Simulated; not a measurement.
Li2SiPbS4 single point

input.yaml

```yaml
crystal:
  lattice:
    - [-3.27189632, 3.26775655, 3.95339177]
    - [3.26660965, -3.25697248, 3.93996336]
    - [3.29891525, 3.28399141, -3.94438073]
  atoms:
    - { symbol: Li, position: [0.753441, 0.25457, 0.489817] }
    - { symbol: Li, position: [0.252453, 0.740152, 0.485199] }
    - { symbol: Pb, position: [0.52066, 0.501179, 0.016675] }
    - { symbol: Si, position: [0.997759, 0.028175, 0.981999] }
    - { symbol: S, position: [0.336036, 0.339905, 0.385824] }
    - { symbol: S, position: [0.655964, 0.016546, 0.977903] }
    - { symbol: S, position: [0.944823, 0.979793, 0.603258] }
    - { symbol: S, position: [0.038299, 0.641203, 0.010431] }
kpoints:
  mp_grid: { grid: [4, 4, 4], shift: [0.0, 0.5, 0.0] }
magnetization:
  spin_polarized: false
scf:
  occupations: { method: fermi_dirac }
  lower_state_search: "off"
  max_iter: 200
hamiltonian:
  pseudopotentials: { kind: paw }
  xc: r2scan
basis:
  ecutwfc: 500
  fft_grid_basis: typed
output:
  forces: true
  stress: true
  eigenvalues: true
  populations: true
  elf: true
  write_potential: true
  volumetric_format: npy
  dos:
    e_range: [-12, 8]
    de: 0.05
    projected: { site_lists: { Li: [Li], Pb: [Pb], S: [S], Si: [Si] } }
checkpoint:
  read: saved_state
```

The run starts from an earlier solution of this cell. 

Excerpt of what it printed:

```
Pseudopotentials: kind: paw
Pseudopotential: Li, paw, valence charge 3, recommended cutoff 500 eV (meta_gga), Li.paw
Pseudopotential: Pb, paw, valence charge 14, recommended cutoff 500 eV (meta_gga), Pb.paw
Pseudopotential: Si, paw, valence charge 4, recommended cutoff 500 eV (meta_gga), Si.paw
Pseudopotential: S, paw, valence charge 6, recommended cutoff 500 eV (meta_gga), S.paw
Functional definition: r2SCAN
  exchange = r2scan_x(k0 = k0, k1 = k1, a1 = a1)
  correlation = r2scan_c
Crystal: 8 atoms, lattice volume = 169.766 Å³
Basis set: ecut = 500 eV, 4293 PW (Γ), exchange–correlation on 180×180×180 points (64 copies of the dense FFT grid, shifted against one another)
Bands: 32, of which v1, the nominal top of the filled ones, is band 24 counted from 1 (23 counted from 0)
Symmetry: 1 space group operations
Space group: P1 (ITA 1), of the structure as read, at distance tolerance 5.5e-5 Å
k-points: 32 of 64 (time reversal used)
Initial density: read from a saved state, or passed on in memory by an earlier SCF of this step, an earlier step, the calling program or the single point that the run made first
Functional: x = r2scan, c = r2scan; τ floored in thin density (d = 2e-4 eV/Å³)
SCF iter   1: F=-16601.4611 eV  Δρ=4.60e-4  dr2=9.70e-5  dr2_τ=1.39e-4
SCF iter   2: F=-16601.4611 eV  Δρ=2.38e-4  dr2=2.11e-5  dr2_τ=2.89e-5
SCF iter   3: F=-16601.4611 eV  Δρ=3.54e-5  dr2=1.32e-6  dr2_τ=3.67e-7
SCF iter   4: F=-16601.4611 eV  Δρ=7.63e-6  dr2=7.63e-8  dr2_τ=1.41e-8
Free energy (F): -16601.4611 eV
Harris-Foulkes:  -16601.4611 eV  (|F-HF|=7.67e-8)
Internal energy: -16601.4611 eV  (E = F + TS)
E sigma→0 (E₀):  -16601.4611 eV
Entropy (-TS):    0.0000 eV (-0.000 meV/atom)
Fermi energy:    5.6638 eV
--- Per-component energies (eV) ---
  E_band       = -315.5426
  E_kinetic    = 798.3918
  E_local      = -2103.1980  (includes V_loc(G=0)·N_el)
  E_nonlocal   = 420.6517
  E_hartree    = 766.8420
  E_xc         = -649.5970
  E_vxc        = -605.4435  (∫ρ·V_xc dr)
  E_paw        = -13431.3333  (= ΣΔE_a)
  E_vpaw       = -392.1361  (= ΣTr[D̂ρ^β])
  E_aug_tail   = -0.0002  (compensation charges beyond the density's cutoff)
  E_vtau       = 32.5084  (kinetic-family band-sum trace: ∫τ·v_τ [+ j·A + Jᵃ·Aᵃ] dr)
  E_ewald      = -2403.6681
  E_core_change = 0.4500  (= ΣΔE_core)
  E_smearing   =  0.0000  (= −TS)
--- Forces (eV/Å), atoms counted from 1 ---
  atom   1  Li     0.2683    -0.1212     0.0557
  atom   2  Li     0.1962     0.0035     0.0484
  atom   3  Pb    -0.0186    -0.1749     0.1001
  atom   4  Si    -0.8337     1.9668    -1.4156
  atom   5  S     -0.3493    -0.1392     0.4670
  atom   6  S      1.0020    -0.6912    -0.7796
  atom   7  S     -0.7230     0.5659     0.2831
  atom   8  S      0.4580    -1.4098     1.2410
--- Stress (GPa, compression-positive) ---
       -0.9658       0.4187      -1.1531
        0.4187      -2.2543       1.2048
       -1.1531       1.2048      -1.0753
  P = ⅓ Tr σ = -1.4318 GPa (-14.318 kbar)
--- Löwdin populations: 8 sites ---
  site symbol       q [e]
     0     Li      2.3430
     1     Li      2.3440
     2     Pb     13.3183
     3     Si      3.2473
     4      S      6.5779
     5      S      6.5596
     6      S      6.5374
     7      S      6.6763
  spilling = 0.0083 (of n_electrons = 48.0000)
```

Origin: a known structure type with other elements, at an estimated volume, so it need not be a known compound. Caveats: atoms or cell far from equilibrium.

The run behind this (8 atoms in its input) took 41 s of wall time on one thread (processor not recorded). The program was a development build.
